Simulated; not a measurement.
# Ge: from a guess to a relaxed structure

Where does this trial cell of Ge go when cell and atoms are let free?

Method: DFT PBE, scalar-relativistic, plane waves, PAW.

**1. The system as given**

The structure is tetragonal, space group P4_2/mmc (No. 131). The conventional cell has a = 3.605 Å, b = 3.605 Å, c = 6.339 Å, α = 90.00°, β = 90.00°, γ = 90.00°. Ge (site symmetry mmm) has 4 Ge at 2.40 Å as nearest neighbours. Around Ge (site symmetry -4m2) lie 4 Ge at 2.40 Å.

Coordinates:

```
CELL_PARAMETERS angstrom
3.60496 0.00000 0.00000
0.00000 3.60496 0.00000
0.00000 0.00000 6.33853
ATOMIC_POSITIONS crystal
Ge 0.50000 0.00000 0.00000
Ge 0.00000 0.50000 0.50000
Ge 0.00000 0.00000 0.25000
Ge 0.00000 0.00000 0.75000
```

A structure generator made this guess: 4-connected net of one element (P4_2/mmc, No. 131). Its size is a rough estimate.

**2. A first look at the guess**

Contents of input.yaml:

```yaml
crystal:
  lattice:
    - [3.60496368, 0.0, 0.0]
    - [0.0, 3.60496368, 0.0]
    - [0.0, 0.0, 6.33852882]
  atoms:
    - { symbol: Ge, position: [0.5, 0.0, 0.0] }
    - { symbol: Ge, position: [0.0, 0.5, 0.5] }
    - { symbol: Ge, position: [0.0, 0.0, 0.25] }
    - { symbol: Ge, position: [0.0, 0.0, 0.75] }
basis:
  ecutwfc: 420
kpoints:
  mp_grid: { grid: [6, 6, 4] }
hamiltonian:
  xc: pbe
scf:
  occupations: { method: gaussian, width: 0.1 }
  lower_state_search: "off"
output:
  forces: true
  stress: true
  eigenvalues: true
```

The run is started by

```bash
dft run input.yaml --threads 1 --pin off --max-ram 2560MiB --backend cpu --events-out ev --progress --plain --runs-dir out
```

Output (excerpt; [...] marks lines left out):

```text
[...]
SCF converged after 7 iterations
Free energy (F): -17177.492264 eV
[...]
E sigma→0 (E₀):  -17177.487419 eV
Entropy (-TS):   -0.009690 eV (-2.422 meV/atom)
Fermi energy:    9.527372 eV
[...]
--- Forces (eV/Å), atoms counted from 1 ---
  atom   1  Ge     0.00000000     0.00000000     0.00000000
  atom   2  Ge     0.00000000     0.00000000     0.00000000
  atom   3  Ge     0.00000000     0.00000000    -0.00000000
  atom   4  Ge     0.00000000     0.00000000     0.00000000
[...]
--- Stress (GPa, compression-positive) ---
       10.416477       0.000000       0.000000
        0.000000      10.416477       0.000000
        0.000000       0.000000      20.402176
  P = ⅓ Tr σ = 13.7450 GPa (137.450 kbar)
--- Band table (eV; the first three rows and the last of 30) ---
[...]
```

Wall time 4.2 s (1 thread of Arm Neoverse V1, shared host); peak memory 0.34 GiB.

From the probe: pressure 13.7 GPa, largest force 0.00 eV/Å, gap on this mesh none (metal). A guess like this is first relaxed loosely on the coarse mesh.

**3. Coarse relaxation**

Edit input.yaml of step 2 so:

```diff
@@ -23 +23,6 @@
   eigenvalues: true
+relax:
+  adjacent_minimum: "off"
+  f_tol: 0.04
+  max_steps: 70
+  cell: { stress_tol: 0.4 }
```

The run is started by

```bash
dft run input.yaml --threads 1 --pin off --max-ram 2560MiB --backend cpu --events-out ev --progress --plain --runs-dir out
```

Output:

```text
Warning: RAYON_NUM_THREADS=1 ignored (pool sized by the plan → 1); use --threads N
Engine: dft, aarch64-unknown-linux-gnu
Pseudopotentials: kind: paw
Pseudopotential: Ge, paw, valence charge 14, recommended cutoff 420 eV (normal), Ge.paw
Functional definition: PBE
  parameter kappa = 0.804
  parameter beta = 0.06672455060314922
  exchange = pbe_x(kappa = kappa, mu = beta*pi^2/3)
  correlation = pbe_c(beta = beta)
Crystal: 4 atoms, lattice volume = 82.374 Å³
Basis set: ecut = 420 eV, 1581 PW (Γ), exchange–correlation on 50×50×90 points (8 copies of the dense FFT grid, shifted against one another)
Bands: 34, of which v1, the nominal top of the filled ones, is band 28 counted from 1 (27 counted from 0)
Symmetry: 16 space group operations
Space group: P42/mmc (ITA 131), of the structure as read, at distance tolerance 4.4e-5 Å
k-points: 30 of 144
Non-local potential: Ge, projectors of the file, l = 0: 2, l = 1: 2, l = 2: 3, l = 3: 1
PAW form: soft (Blöchl's): semilocal exchange-correlation on the pseudo side does not see the compensation charge
PAW one-centre angular grid: Ge, 590 points (default); XC on 64 Gauss nodes
Initial density: superposition of atomic densities (neutral atoms: chi_scale 0, normalization atom), corrected by the library's trained network
Initial wavefunctions: pseudopotential atomic-orbital guess
Functional: x = pbe(κ = 0.804, μ = 0.2195149727645171), c = pbe(β = 0.06672455060314922)
SCF iter   1: F=—  HF=-17177.494014 eV  |F-HF|=—  |Δ(HF+E_count)|=         —  Δρ=1.70e-3  dr2=1.67e-3  ethr=1.77e-3  ⟨swp⟩=5.5  Hψ=3851  notcnv=0
preconditioner: auto → Kerker (q_TF=auto, 2.558 Å⁻¹)  [metal: Δε(μ)=0.032 eV  Ē_g=22.746 eV  σ=0.100 eV  W_gap=0.18  n_scr=20 (ndim 8)  ℏωp=30.6 eV  f_vac=0.009  D(μ)=1.95/eV (n_scr^D=16)]
SCF iter   2: F=—  HF=-17177.492229 eV  |F-HF|=—  |Δ(HF+E_count)|=   1.78e-3  Δρ=7.94e-4  dr2=7.17e-4  ethr=2.98e-6  ⟨swp⟩=2.0  Hψ=1892  notcnv=0
SCF iter   3: F=—  HF=-17177.492191 eV  |F-HF|=—  |Δ(HF+E_count)|=   3.85e-5  Δρ=5.03e-4  dr2=2.86e-4  ethr=1.28e-6  ⟨swp⟩=2.0  Hψ=1802  notcnv=0
SCF iter   4: F=—  HF=-17177.492221 eV  |F-HF|=—  |Δ(HF+E_count)|=   3.05e-5  Δρ=1.89e-4  dr2=3.67e-5  ethr=5.10e-7  ⟨swp⟩=2.0  Hψ=1220  notcnv=0
SCF iter   5: F=—  HF=-17177.492263 eV  |F-HF|=—  |Δ(HF+E_count)|=   4.15e-5  Δρ=4.98e-5  dr2=2.55e-6  ethr=6.55e-8  ⟨swp⟩=2.0  Hψ=1820  notcnv=0
SCF iter   6: F=—  HF=-17177.492264 eV  |F-HF|=—  |Δ(HF+E_count)|=   1.30e-6  Δρ=1.13e-5  dr2=1.37e-7  ethr=4.55e-9  ⟨swp⟩=2.0  Hψ=1221  notcnv=0
SCF iter   7: F=-17177.492264 eV  HF=-17177.492264 eV  |F-HF|=2.15e-8  |Δ(HF+E_count)|=   1.28e-7  Δρ=6.09e-6  dr2=2.11e-8  ethr=1.79e-10  ⟨swp⟩=7.0  Hψ=3580  notcnv=0
SCF 1 converged in 7 iterations: F = -17177.492264 eV  dr2 = 2.11e-8
relax step   1: F+E_penalty+E_count = -17177.49226413 eV  Δ(F+E_penalty+E_count) = +0.000e0 eV  max|allowed force component| = 1.527e-16 eV/Å  Δτ_max = 0.0000 Å  P = +13.745 GPa  Ω = 82.374 Å³  (7 SCF iters, dr2 threshold 1.00e-7 eV, accepted)
Crystal: 4 atoms, lattice volume = 89.801 Å³
Basis set: ecut = 420 eV, 1759 PW (Γ), exchange–correlation on 50×50×90 points (8 copies of the dense FFT grid, shifted against one another)
Initial density: handed on by an earlier stage of this run
Initial wavefunctions: those handed on with the density
iter 1 solved again at ethr=2.42e-5 eV; its pass at ethr=3.10e-3 eV (dr2=1.35e-2 eV) is discarded
SCF iter   1: F=—  HF=-17177.984358 eV  |F-HF|=—  |Δ(HF+E_count)|=         —  Δρ=3.65e-3  dr2=1.38e-2  ethr=2.42e-5  ⟨swp⟩=2.5  Hψ=5666  notcnv=0
preconditioner: auto → LDOS  [insulator: Δε(μ)=0.100 eV  Ē_g=22.407 eV  σ=0.100 eV  W_gap=0.52  n_scr=20 (ndim 8)  ℏωp=29.3 eV  f_vac=0.020  D(μ)=1.24/eV (n_scr^D=2)  ε∞_Penn≈2.7  β→1.0]
SCF iter   2: F=—  HF=-17177.984006 eV  |F-HF|=—  |Δ(HF+E_count)|=   3.52e-4  Δρ=7.50e-4  dr2=3.95e-4  ethr=2.42e-5  ⟨swp⟩=2.0  Hψ=1258  notcnv=0
SCF iter   3: F=—  HF=-17177.984175 eV  |F-HF|=—  |Δ(HF+E_count)|=   1.69e-4  Δρ=1.72e-4  dr2=2.98e-5  ethr=7.06e-7  ⟨swp⟩=2.0  Hψ=1847  notcnv=0
SCF iter   4: F=—  HF=-17177.984176 eV  |F-HF|=—  |Δ(HF+E_count)|=   1.04e-6  Δρ=1.13e-4  dr2=9.07e-6  ethr=5.32e-8  ⟨swp⟩=2.0  Hψ=1861  notcnv=0
SCF iter   5: F=—  HF=-17177.984167 eV  |F-HF|=—  |Δ(HF+E_count)|=   9.41e-6  Δρ=2.40e-5  dr2=5.38e-7  ethr=1.62e-8  ⟨swp⟩=2.0  Hψ=1861  notcnv=0
SCF iter   6: F=-17177.984167 eV  HF=-17177.984167 eV  |F-HF|=3.05e-8  |Δ(HF+E_count)|=   1.42e-7  Δρ=5.52e-6  dr2=2.64e-8  ethr=7.14e-10  ⟨swp⟩=5.0  Hψ=3686  notcnv=0
SCF 2 converged in 6 iterations: F = -17177.984167 eV  dr2 = 2.64e-8
relax step   2: F+E_penalty+E_count = -17177.98416656 eV  Δ(F+E_penalty+E_count) = -4.919e-1 eV  max|allowed force component| = 4.733e-30 eV/Å  Δτ_max = 0.0000 Å  P = +5.296 GPa  Ω = 89.801 Å³  energy of the carried Pulay correction = -1.485e-3 eV  (6 SCF iters, dr2 threshold 4.00e-7 eV, accepted)
Crystal: 4 atoms, lattice volume = 95.691 Å³
Basis set: ecut = 420 eV, 1839 PW (Γ), exchange–correlation on 50×50×90 points (8 copies of the dense FFT grid, shifted against one another)
iter 1 solved again at ethr=1.03e-5 eV; its pass at ethr=3.10e-3 eV (dr2=5.77e-3 eV) is discarded
SCF iter   1: F=—  HF=-17178.098706 eV  |F-HF|=—  |Δ(HF+E_count)|=         —  Δρ=2.27e-3  dr2=5.88e-3  ethr=1.03e-5  ⟨swp⟩=1.4  Hψ=4815  notcnv=0
preconditioner: auto → LDOS  [insulator: Δε(μ)=0.164 eV  Ē_g=22.181 eV  σ=0.100 eV  W_gap=0.53  n_scr=28 (ndim 8)  ℏωp=28.4 eV  f_vac=0.024  D(μ)=1.28/eV (n_scr^D=2)  ε∞_Penn≈2.6  β→1.0]
SCF iter   2: F=—  HF=-17178.098381 eV  |F-HF|=—  |Δ(HF+E_count)|=   3.25e-4  Δρ=5.33e-4  dr2=2.53e-4  ethr=1.03e-5  ⟨swp⟩=2.0  Hψ=1261  notcnv=0
SCF iter   3: F=—  HF=-17178.098439 eV  |F-HF|=—  |Δ(HF+E_count)|=   5.84e-5  Δρ=1.24e-4  dr2=2.61e-5  ethr=4.52e-7  ⟨swp⟩=2.1  Hψ=1721  notcnv=0
SCF iter   4: F=—  HF=-17178.098438 eV  |F-HF|=—  |Δ(HF+E_count)|=   1.78e-6  Δρ=6.52e-5  dr2=3.97e-6  ethr=4.67e-8  ⟨swp⟩=2.0  Hψ=1861  notcnv=0
SCF iter   5: F=-17178.098434 eV  HF=-17178.098434 eV  |F-HF|=9.75e-9  |Δ(HF+E_count)|=   3.25e-6  Δρ=1.23e-5  dr2=1.52e-7  ethr=7.14e-10  ⟨swp⟩=3.6  Hψ=4247  notcnv=0
SCF 3 converged in 5 iterations: F = -17178.098434 eV  dr2 = 1.52e-7
relax step   3: F+E_penalty+E_count = -17178.09843430 eV  Δ(F+E_penalty+E_count) = -1.143e-1 eV  max|allowed force component| = 3.469e-17 eV/Å  Δτ_max = 0.0000 Å  P = +1.067 GPa  Ω = 95.691 Å³  energy of the carried Pulay correction = -2.587e-3 eV  (5 SCF iters, dr2 threshold 4.00e-7 eV, accepted)
Crystal: 4 atoms, lattice volume = 97.203 Å³
Basis set: ecut = 420 eV, 1871 PW (Γ), exchange–correlation on 50×50×90 points (8 copies of the dense FFT grid, shifted against one another)
iter 1 solved again at ethr=5.94e-7 eV; its pass at ethr=3.10e-3 eV (dr2=3.32e-4 eV) is discarded
SCF iter   1: F=—  HF=-17178.104277 eV  |F-HF|=—  |Δ(HF+E_count)|=         —  Δρ=5.65e-4  dr2=3.72e-4  ethr=5.94e-7  ⟨swp⟩=2.2  Hψ=5405  notcnv=0
preconditioner: auto → LDOS  [insulator: Δε(μ)=0.161 eV  Ē_g=22.129 eV  σ=0.100 eV  W_gap=0.53  n_scr=28 (ndim 8)  ℏωp=28.2 eV  f_vac=0.022  D(μ)=1.26/eV (n_scr^D=2)  ε∞_Penn≈2.6  β→1.0]
SCF iter   2: F=—  HF=-17178.104277 eV  |F-HF|=—  |Δ(HF+E_count)|=   5.54e-8  Δρ=1.19e-4  dr2=1.15e-5  ethr=5.94e-7  ⟨swp⟩=2.0  Hψ=1261  notcnv=0
SCF iter   3: F=—  HF=-17178.104281 eV  |F-HF|=—  |Δ(HF+E_count)|=   3.78e-6  Δρ=3.86e-5  dr2=1.96e-6  ethr=7.14e-10  ⟨swp⟩=7.0  Hψ=4863  notcnv=0
SCF iter   4: F=—  HF=-17178.104280 eV  |F-HF|=—  |Δ(HF+E_count)|=   7.33e-7  Δρ=1.96e-5  dr2=2.92e-7  ethr=7.14e-10  ⟨swp⟩=5.7  Hψ=4314  notcnv=0
SCF iter   5: F=-17178.104280 eV  HF=-17178.104280 eV  |F-HF|=2.40e-8  |Δ(HF+E_count)|=   2.36e-7  Δρ=5.45e-6  dr2=3.26e-8  ethr=5.21e-10  ⟨swp⟩=4.2  Hψ=3689  notcnv=0
the search or the solves at the SCF's close seem to have found levels that the self-consistency loop had missed (the run counts 1). By its estimate they hold under 1e-12 electrons; where the run keeps them, the occupations were computed again with them
SCF 4 converged in 5 iterations: F = -17178.104280 eV  dr2 = 3.26e-8
relax step   4: F+E_penalty+E_count = -17178.10428016 eV  Δ(F+E_penalty+E_count) = -5.846e-3 eV  max|allowed force component| = 4.163e-17 eV/Å  Δτ_max = 0.0000 Å  P = +0.117 GPa  Ω = 97.203 Å³  energy of the carried Pulay correction = -2.856e-3 eV  (5 SCF iters, dr2 threshold 4.00e-7 eV, accepted)
Basis set: ecut = 420 eV, 1871 PW (Γ), exchange–correlation on 54×54×96 points (8 copies of the dense FFT grid, shifted against one another)
Initial wavefunctions: pseudopotential atomic-orbital guess (no wavefunctions were taken with the density)
iter 1 solved again at ethr=1.48e-6 eV; its pass at ethr=3.10e-3 eV (dr2=8.29e-4 eV) is discarded
SCF iter   1: F=—  HF=-17177.969576 eV  |F-HF|=—  |Δ(HF+E_count)|=         —  Δρ=3.80e-3  dr2=6.45e-4  ethr=1.48e-6  ⟨swp⟩=2.1  Hψ=5753  notcnv=0
preconditioner: auto → LDOS  [insulator: Δε(μ)=0.156 eV  Ē_g=22.146 eV  σ=0.100 eV  W_gap=0.51  n_scr=28 (ndim 8)  ℏωp=28.2 eV  f_vac=0.018  D(μ)=1.25/eV (n_scr^D=2)  ε∞_Penn≈2.6  β→1.0]
SCF iter   2: F=—  HF=-17178.111074 eV  |F-HF|=—  |Δ(HF+E_count)|=   1.41e-1  Δρ=3.90e-4  dr2=3.41e-4  ethr=1.15e-6  ⟨swp⟩=2.8  Hψ=2033  notcnv=0
SCF iter   3: F=—  HF=-17178.110493 eV  |F-HF|=—  |Δ(HF+E_count)|=   5.80e-4  Δρ=2.88e-4  dr2=4.82e-5  ethr=6.09e-7  ⟨swp⟩=2.0  Hψ=1861  notcnv=0
SCF iter   4: F=—  HF=-17178.111089 eV  |F-HF|=—  |Δ(HF+E_count)|=   5.95e-4  Δρ=1.09e-4  dr2=1.30e-5  ethr=8.60e-8  ⟨swp⟩=2.0  Hψ=1841  notcnv=0
SCF iter   5: F=—  HF=-17178.111106 eV  |F-HF|=—  |Δ(HF+E_count)|=   1.78e-5  Δρ=1.58e-5  dr2=1.18e-7  ethr=2.31e-8  ⟨swp⟩=2.0  Hψ=1861  notcnv=0
SCF iter   6: F=—  HF=-17178.111105 eV  |F-HF|=—  |Δ(HF+E_count)|=   1.08e-6  Δρ=2.75e-6  dr2=6.91e-9  ethr=2.11e-10  ⟨swp⟩=2.0  Hψ=1866  notcnv=0
SCF iter   7: F=-17178.111105 eV  HF=-17178.111105 eV  |F-HF|=2.19e-9  |Δ(HF+E_count)|=   7.50e-9  Δρ=1.19e-6  dr2=1.40e-9  ethr=4.57e-12  ⟨swp⟩=4.1  Hψ=3501  notcnv=0
SCF 5 converged in 7 iterations: F = -17178.111105 eV  dr2 = 1.40e-9
relax step   5: F+E_penalty+E_count = -17178.11110523 eV  Δ(F+E_penalty+E_count) = -6.825e-3 eV  max|allowed force component| = 9.714e-17 eV/Å  Δτ_max = 0.0000 Å  P = +0.263 GPa  Ω = 97.203 Å³  stress off target by 3.83e-1 GPa  SCF on the basis re-selected at this cell (its energy is not comparable with the rows above)  (7 SCF iters)
basis re-selected at this cell: Δ(F+E_penalty+E_count) = -6.825e-3 eV, ΔP = +0.146 GPa vs the last step (what re-selecting the basis moved, of the pressure what is left beyond the Pulay correction that the steps carried, after the strain that the cell walked since its last selection, with what the two solves' SCF thresholds leave and, on support functions, any second-order correction that the steps lacked; it is no measure of the basis error at this ecutwfc). The dense FFT grid was sized anew with the basis: this SCF ran on 27×27×48 points, the steps before it on 25×25×45, so part of this shift can come from that change (see relax.cell in the input reference). This SCF's stress stands 3.83e-1 GPa from its target on what of the cell is left free (relax.cell.stress_tol is 4.00e-1 GPa) and its largest allowed force component is 9.71e-17 eV/Å (relax.f_tol is 4.00e-2 eV/Å): within both
SCF converged after 7 iterations
Free energy (F): -17178.111105 eV
Harris-Foulkes:  -17178.111105 eV  (|F-HF|=2.19e-9)
Internal energy: -17178.104827 eV  (E = F + TS)
E sigma→0 (E₀):  -17178.107966 eV
Entropy (-TS):   -0.006278 eV (-1.569 meV/atom)
Fermi energy:    7.436051 eV
--- Per-component energies (eV) ---
  E_band       = -648.962465
  E_kinetic    = 440.540293
  E_local      = -10047.756622  (includes V_loc(G=0)·N_el)
  E_nonlocal   = 1666.630602
  E_hartree    = 4392.211032
  E_xc         = -300.234780
  E_vxc        = -255.395612  (∫ρ·V_xc dr)
  E_paw        = -8071.681881  (= ΣΔE_a)
  E_vpaw       = -1237.406066  (= ΣTr[D̂ρ^β])
  E_aug_tail   = 0.001140  (compensation charges beyond the density's cutoff)
  E_ewald      = -5257.814612
  E_smearing   = -0.006278  (= −TS)
  E_closure    = -0.000000  (closes the sum)
  Σ components = -17178.111105   (vs F -17178.111105, Δ=0.00e0)
--- Forces (eV/Å), atoms counted from 1 ---
  atom   1  Ge     0.00000000     0.00000000    -0.00000000
  atom   2  Ge    -0.00000000    -0.00000000     0.00000000
  atom   3  Ge    -0.00000000     0.00000000     0.00000000
  atom   4  Ge     0.00000000     0.00000000    -0.00000000
  max |Σ_I F_I| component: 2.84e-29 eV/Å
--- Stress (GPa, compression-positive) ---
        0.202609       0.000000      -0.000000
        0.000000       0.202609       0.000000
       -0.000000       0.000000       0.383333
  P = ⅓ Tr σ = 0.2629 GPa (2.629 kbar)
--- Band table (eV; the first three rows and the last of 30) ---
  k-point 0: bands = ["-17.3469", "-17.3469", "-17.3101", "-17.2819", "-17.2482", "-17.2482", "-17.2294", "-17.2290", "-17.2252", "-17.2066", "-17.0791", "-17.0556", "-17.0501", "-17.0501", "-17.0486", "-17.0272", "-16.9951", "-16.9687", "-16.9311", "-16.9311", "-4.7053", "-1.7914", "-1.6156", "5.7743", "5.8873", "5.8873", "6.4495", "9.0616", "9.2345", "9.2345", "9.3571", "9.3571", "11.6890", "11.9400"]
  k-point 1: bands = ["-17.3470", "-17.3470", "-17.2996", "-17.2757", "-17.2492", "-17.2492", "-17.2405", "-17.2392", "-17.2260", "-17.2102", "-17.0705", "-17.0518", "-17.0468", "-17.0468", "-17.0451", "-17.0300", "-16.9940", "-16.9737", "-16.9333", "-16.9333", "-4.5165", "-3.0112", "-0.0551", "3.9941", "6.0409", "6.0409", "7.7777", "8.0246", "8.0246", "9.0597", "10.8923", "10.8923", "11.2130", "11.8095"]
  k-point 2: bands = ["-17.3470", "-17.3470", "-17.2722", "-17.2722", "-17.2590", "-17.2590", "-17.2501", "-17.2501", "-17.2185", "-17.2185", "-17.0556", "-17.0556", "-17.0435", "-17.0435", "-17.0372", "-17.0372", "-16.9856", "-16.9856", "-16.9357", "-16.9357", "-3.9505", "-3.9505", "1.8795", "1.8795", "6.2751", "6.2751", "7.4115", "7.4115", "8.7282", "8.7282", "11.0610", "11.0610", "12.2119", "12.2119"]
  k-point 29: bands = ["-17.2971", "-17.2971", "-17.2642", "-17.2642", "-17.2580", "-17.2580", "-17.2330", "-17.2330", "-17.2273", "-17.2273", "-17.0418", "-17.0418", "-17.0366", "-17.0366", "-17.0290", "-17.0290", "-17.0022", "-17.0022", "-17.0022", "-17.0022", "-0.8802", "-0.8802", "-0.5224", "-0.5224", "4.1059", "4.1059", "5.9293", "5.9293", "6.3547", "6.3547", "9.7355", "9.7355", "10.8918", "10.8918"]
--- Relaxed structure (4 steps of the walk, 4 accepted, 1 SCFs on fresh bases) ---
  F+E_penalty+E_count = -17178.11110523 eV   max|allowed force component| = 9.714e-17 eV/Å   (the final SCF, on the basis selected at the relaxed cell)
  cell:  # Å, volume = 97.2029 Å³
    - [3.7657068318956664, -1.276540547303594e-33, 0.0]
    - [-1.276540547303594e-33, 3.7657068318956664, 0.0]
    - [0.0, 0.0, 6.854662948697226]
  atoms:
    - { symbol: Ge, position: [0.49999999999999994, -3.652058078213316e-36, -1.5192247279134685e-35] }
    - { symbol: Ge, position: [-6.302408797830987e-35, 0.49999999999999994, 0.5] }
    - { symbol: Ge, position: [-7.095427123385879e-36, 5.217225826019029e-37, 0.25] }
    - { symbol: Ge, position: [-3.7564025947337005e-36, 5.217225826019029e-37, 0.7499999999999999] }
```

Wall time 26 s (1 thread of Arm Neoverse V1, shared host); peak memory 0.38 GiB.

Step by step:

```
step  E - E(step 1) (eV/cell)  largest force component (eV/Å)  pressure (GPa)  volume (Å³)
   1                   0.0000                          0.0000           13.75        82.37
   2                  -0.4919                          0.0000            5.30        89.80
   3                  -0.6062                          0.0000            1.07        95.69
   4                  -0.6120                          0.0000            0.12        97.20
   5                  -0.6188                          0.0000            0.26        97.20
```

Step 1 is the start. Step 5 repeats the geometry before it on a plane-wave basis chosen anew for that cell, so its energy need not be comparable with the rows above.

|  | before | after | change |
| --- | --- | --- | --- |
| a (Å) | 3.605 | 3.766 | +4.5 % |
| b (Å) | 3.605 | 3.766 | +4.5 % |
| c (Å) | 6.339 | 6.855 | +8.1 % |
| volume (Å³/atom) | 20.59 | 24.30 | +18.0 % |
| shortest distance (Å) | 2.400 | 2.546 | +6.1 % |
| space group (0.01 Å) | P4_2/mmc | P4_2/mmc | same |

Forces and stress were held to the start's 16 operations: a distortion of lower symmetry was not tested.

**4. Full relaxation**

The end of the coarse run is made exact in the group found at a tolerance of 0.06 Å and reduced to its primitive cell.

Contents of input.yaml:

```yaml
crystal:
  lattice:
    - [3.7657068319, 0.0, 0.0]
    - [0.0, 3.7657068319, 0.0]
    - [0.0, 0.0, 6.8546629487]
  atoms:
    - { symbol: Ge, position: [0.5, 0.0, 0.0] }
    - { symbol: Ge, position: [0.0, 0.5, 0.5] }
    - { symbol: Ge, position: [0.0, 0.0, 0.25] }
    - { symbol: Ge, position: [0.0, 0.0, 0.75] }
basis:
  ecutwfc: 420
kpoints:
  mp_grid: { grid: [12, 12, 8] }
hamiltonian:
  xc: pbe
scf:
  occupations: { method: gaussian, width: 0.1 }
output:
  forces: true
  stress: true
  eigenvalues: true
relax:
  adjacent_minimum: "off"
  f_tol: 0.01
  max_steps: 80
  cell: { stress_tol: 0.05 }
```

The run is started by

```bash
dft run input.yaml --threads 1 --pin off --max-ram 2560MiB --backend cpu --events-out ev --progress --plain --runs-dir out
```

Output (excerpt; [...] marks lines left out):

```text
Warning: RAYON_NUM_THREADS=1 ignored (pool sized by the plan → 1); use --threads N
[...]
[... 3 set-up lines as earlier in the session ...]
[...]
Crystal: 4 atoms, lattice volume = 97.203 Å³
Basis set: ecut = 420 eV, 1871 PW (Γ), exchange–correlation on 54×54×96 points (8 copies of the dense FFT grid, shifted against one another)
Bands: 34, of which v1, the nominal top of the filled ones, is band 28 counted from 1 (27 counted from 0)
[... 1 set-up line as earlier in the session ...]
Space group: P42/mmc (ITA 131), of the structure as read, at distance tolerance 4.6e-5 Å
k-points: 140 of 1152
[...]
SCF iter   1: F=—  HF=-17178.110822 eV  |F-HF|=—  |Δ(HF+E_count)|=         —  Δρ=1.48e-3  dr2=1.04e-3  ethr=1.77e-3  ⟨swp⟩=5.7  Hψ=18172  notcnv=0
[...]
  atom   4  Ge     0.00000000     0.00000000    -0.00000000
[...]
--- Stress (GPa, compression-positive) ---
        0.000458       0.000000       0.000000
        0.000000       0.000458       0.000000
        0.000000       0.000000       0.011075
  P = ⅓ Tr σ = 0.0040 GPa (0.040 kbar)
--- Band table (eV; the first three rows and the last of 140) ---
[...]
--- Relaxed structure (3 steps of the walk, 3 accepted, 1 SCFs on fresh bases) ---
  F+E_penalty+E_count = -17178.11983384 eV   max|allowed force component| = 3.469e-17 eV/Å   (the final SCF, on the basis selected at the relaxed cell)
  cell:  # Å, volume = 97.4348 Å³
    - [3.7361278918326937, 3.943367880987372e-35, 0.0]
    - [3.943367880987372e-35, 3.7361278918326937, 0.0]
    - [0.0, 0.0, 6.980241318598253]
  atoms:
    - { symbol: Ge, position: [0.5000000000000001, 6.193208595727855e-36, -1.404831979924332e-35] }
    - { symbol: Ge, position: [2.0677325472833322e-35, 0.5000000000000001, 0.5] }
    - { symbol: Ge, position: [1.897918763206923e-36, -2.597151991756842e-36, 0.25] }
    - { symbol: Ge, position: [1.897918763206923e-36, -1.798028301985506e-36, 0.75] }
```

Wall time 92 s (1 thread of Arm Neoverse V1, shared host); peak memory 0.58 GiB.

Relaxation path:

```csv
step,energy from step 1 (eV/cell),largest force component (eV/Å),pressure (GPa),volume (Å³)
1,0.0000,0.0000,0.55,97.20
2,-0.0095,0.0000,0.02,97.31
3,-0.0096,0.0000,0.00,97.43
4,-0.0096,0.0000,0.00,97.43
```

Step 1 is the start. Step 4 repeats the geometry before it on a plane-wave basis chosen anew for that cell, so its energy need not be comparable with the rows above.

|  | before | after | change |
| --- | --- | --- | --- |
| a (Å) | 3.766 | 3.736 | -0.8 % |
| b (Å) | 3.766 | 3.736 | -0.8 % |
| c (Å) | 6.855 | 6.980 | +1.8 % |
| volume (Å³/atom) | 24.30 | 24.36 | +0.2 % |
| shortest distance (Å) | 2.546 | 2.556 | +0.4 % |
| space group (0.01 Å) | P4_2/mmc | P4_2/mmc | same |

The run keeps the 16 symmetry operations of the start, so it could not have lowered the symmetry.

[end of part 1 of 2]
